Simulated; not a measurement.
Theory: DFT PBE, scalar-relativistic, plane waves, PAW. All cells share a 420 eV cutoff and Γ-centred k meshes spaced about 0.3 Å⁻¹ or finer (0.25 for metals, 2π included). No spin polarisation in the final relaxations.

All energies are static (0 K, no zero-point motion). All come from trial cells, and lower structures may exist.

Question: Which of these relaxed structures of Li4BrF3 is the lowest in energy?
1.

```
Li Br F
1.0
     6.78814    0.00000    0.00000
     0.00000    5.87074    0.00000
     0.00000    0.00000    5.34944
Li Br F
8 2 6
Direct
  0.29240 0.63254 0.84649
  0.70760 0.63254 0.84649
  0.00000 0.25445 0.85003
  0.00000 0.85891 0.48146
  0.20760 0.36746 0.34649
  0.79240 0.36746 0.34649
  0.50000 0.74555 0.35003
  0.50000 0.14109 0.98146
  0.00000 0.84876 0.99586
  0.50000 0.15124 0.49586
  0.25071 0.65262 0.49792
  0.74929 0.65262 0.49792
  0.00000 0.21086 0.49885
  0.24929 0.34738 0.99792
  0.75071 0.34738 0.99792
  0.50000 0.78914 0.99885
```

2.

```
Li Br F
1.0
     3.50139    0.00000    0.00000
     0.00000    7.27747    0.00000
     0.00000    0.00000    4.04449
Li Br F
4 1 3
Direct
  0.00000 0.19503 0.06278
  0.50000 0.00000 0.54631
  0.00000 0.80497 0.06278
  0.50000 0.50000 0.29254
  0.00000 0.50000 0.76868
  0.50000 0.21040 0.25301
  0.00000 0.00000 0.76087
  0.50000 0.78960 0.25301
```

3.

```
Li Br F
1.0
     3.66070    0.00000    0.00000
     0.00000    3.48475    5.25482
     0.00000   -3.48475    5.25482
Li Br F
4 1 3
Direct
  0.50000 0.29247 0.29247
  0.50000 0.77620 0.77620
  0.00000 0.87146 0.44660
  0.00000 0.44660 0.87146
  0.00000 0.45236 0.45236
  0.00000 0.77008 0.77008
  0.50000 0.41763 0.97319
  0.50000 0.97319 0.41763
```

4.

```
Li Br F
1.0
     5.45021    0.00000    0.00000
     0.00000    5.45021    0.00000
     0.00000    0.00000    4.03447
Li Br F
4 1 3
Direct
  0.76000 0.76000 0.00000
  0.24000 0.24000 0.00000
  0.76000 0.24000 0.00000
  0.24000 0.76000 0.00000
  0.50000 0.50000 0.50000
  0.00000 0.50000 0.00000
  0.50000 0.00000 0.00000
  0.00000 0.00000 0.00000
```

Answer: 1. It has space group Pmn2_1 (No. 31); the next, 2, with space group Pmm2 (No. 25), lies 23 meV/atom higher. Counting Br or F atoms around Li (for each partner element, those within 1.25 times its shortest distance or 1.15 times the sum of covalent radii, where it is the nearest in units of that sum or under 1.3; a slash parts the counts of unlike sites), the lowest has Li 4/5 and the next has Li 4/6.

With atoms moved at random, Pmn2_1, Pmm2 and P4/mmm came back. Without a clear test, and held by symmetry: Amm2.

Some types were kept out of the candidates beforehand, so the set may lack a known form.

Run times: 8 of the runs behind this (inputs of 8 to 16 atoms; 1 unconverged or failed) lasted 15 to 70 s of wall time each (median 22 s), on one thread of Intel Xeon 6975P-C (Granite Rapids). Launch command: `dft run input.yaml --threads 1 --pin off --max-ram 2560MiB --backend cpu --events-out ev --progress --plain --runs-dir out`. The hosts were shared, so the times are rough. The program was a development build.
